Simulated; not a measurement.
# SnP: a listed cell, distorted in several ways

Method: DFT PBE, scalar-relativistic, plane waves, PAW.

### 1 The structure to begin with

Symmetry: I4mm, No. 107, tetragonal system. Conventional cell: a = 3.831 Å, b = 3.831 Å, c = 5.963 Å, α = 90.00°, β = 90.00°, γ = 90.00°. Around Sn (site symmetry 4mm) lie 5 P at 2.55 to 2.74 Å. P (site symmetry 4mm) is surrounded by 5 Sn at 2.55 to 2.74 Å.

Structure file:

```cif
data_structure
_symmetry_space_group_name_H-M 'P 1'
_symmetry_Int_Tables_number 1
_cell_length_a 4.0284
_cell_length_b 4.0284
_cell_length_c 4.0284
_cell_angle_alpha 123.216
_cell_angle_beta 123.216
_cell_angle_gamma 84.515
_cell_volume 43.76
loop_
_atom_site_label
_atom_site_type_symbol
_atom_site_fract_x
_atom_site_fract_y
_atom_site_fract_z
_atom_site_occupancy
Sn1 Sn 0.00000 0.00000 0.00000 1
P1 P 0.42800 0.42800 0.00000 1
```

The structure comes from the Crystallography Open Database.

### 2 A distortion that keeps the symmetry

The change: strain xx, yy, zz, yz, xz, xy = +0.9, +0.9, +3.9, +0.0, +0.0, +0.0 %; atoms moved by 0.25 Å root mean square, at most 0.25 Å.

input.yaml reads:

```yaml
crystal:
  lattice:
    - [-1.931992455, 1.931992455, 3.096615715]
    - [1.931992455, -1.931992455, 3.096615715]
    - [1.931992455, 1.931992455, -3.096615715]
  atoms:
    - { symbol: Sn, position: [-0.0419252054, -0.0419252054, 0.0] }
    - { symbol: P, position: [0.4699252054, 0.4699252054, 0.0] }
basis:
  ecutwfc: 420
kpoints:
  mp_grid: { grid: [16, 16, 16] }
hamiltonian:
  xc: pbe
scf:
  occupations: { method: gaussian, width: 0.1 }
output:
  forces: true
  stress: true
  eigenvalues: true
  populations: true
```

Run with:

```bash
$ dft run input.yaml --threads 1 --pin off --max-ram 1331MiB --backend cpu --events-out ev --progress --plain --runs-dir out
```

**Question.** How long does this run take on 1 thread of an x86-64 CPU, shared host, and how much memory does it need?

About 62 s, with a peak of 0.54 GiB.
